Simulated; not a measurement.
MgZn2Te3: competing structures

Method: DFT PBE, scalar-relativistic, plane waves, PAW. All cells share a 420 eV cutoff and Γ-centred k meshes spaced at most about 0.3 Å⁻¹ (about 0.25 or finer for metals, 2π included). No spin polarisation.

Formation energies are uncorrected and refer to the elements' standard structures at the same level.

All energies are static (0 K, no zero-point motion). Larger cells and other orderings weren't all tried, so the list isn't exhaustive. For metals, differences of a few meV/atom aren't resolved. Spin–orbit coupling, which can matter for Te, is left out. Kohn–Sham gaps at this level usually fall short of measured ones. The missing spin–orbit coupling can work the other way here. The reference form of Te is held partly by dispersion forces, which this level lacks.

Invented guesses were relaxed alike, and ends that match in structure were merged. ΔE counts from the first row. Coordination counts Te atoms around Mg and Zn (those within 1.25 times the shortest such distance or 1.15 times the sum of covalent radii, 1.27 where that leaves under three). The ends were matched against large subsets of the Crystallography Open Database and the Materials Project, so a missing match doesn't prove that a structure is unreported.

```tsv
#	reached from	type and space group	atoms	Å³/atom	coordination	ΔE (meV/atom)	gap on mesh (eV)	in databases
1	Mg and Zn ordered on zinc blende sites	P3m1 (No. 156)	6	31.1	Mg 4, Zn 4	0	1.22	no match
2	Mg and Zn ordered on wurtzite sites	P6_3mc (No. 186)	12	31.2	Mg 4, Zn 4	4	1.24	no match
3	Mg and Zn ordered on rock salt sites	I4/mmm (No. 139)	6	25.0	Mg 6, Zn 6	227	0.00	no match
4	Mg and Zn ordered on nickel arsenide sites	P-3m1 (No. 164)	12	25.1	Mg 6, Zn 6	228	0.00	no match
5	Mg and Zn ordered on rock salt sites	P-3m1 (No. 164)	6	25.0	Mg 6, Zn 6	232	0.00	no match
```

The lowest: Space group P3m1 (No. 156), trigonal, a = 4.440 Å, c = 10.941 Å. Around Mg lie 4 Te at 2.77–2.82 Å; Zn on its first site has 4 Te at 2.68–2.70 Å; around Zn on its second site lie 4 Te at 2.67–2.71 Å; Te on its first site has 1 Zn at 2.68 Å and 3 Mg at 2.77 Å; Te on its second site has 4 Zn at 2.67–2.70 Å; 1 more site not described. Its energy over the elements is −0.591 eV/atom. A negative formation energy is needed for stability but isn't enough: competing phases decide. An observed structure of this formula, if there is one, may be missing.

```
CELL_PARAMETERS angstrom
4.43952 0.00000 0.00000
-2.21976 3.84474 0.00000
0.00000 0.00000 10.94055
ATOMIC_POSITIONS crystal
Mg 0.33333 0.66667 0.33462
Zn 0.00000 0.00000 0.99460
Zn 0.66667 0.33333 0.67213
Te 0.00000 0.00000 0.23947
Te 0.66667 0.33333 0.91655
Te 0.33333 0.66667 0.59263
```

The second: Space group P6_3mc (No. 186), hexagonal, a = 4.433 Å, c = 21.977 Å. Mg has 4 Te at 2.77–2.83 Å; Zn on its first site is surrounded by 4 Te at 2.68–2.70 Å; Zn on its second site is surrounded by 4 Te at 2.68–2.71 Å; Te on its first site has 3 Zn at 2.71 Å and 1 Mg at 2.83 Å; 2 more sites not described. Counting Te atoms around Mg and Zn, the first and the second both have Mg 4, Zn 4. Shaken at random and relaxed again, row 1 came back. Cells without such a test can be saddle points. Some types were kept out of the candidates beforehand, so the set may lack a known form.
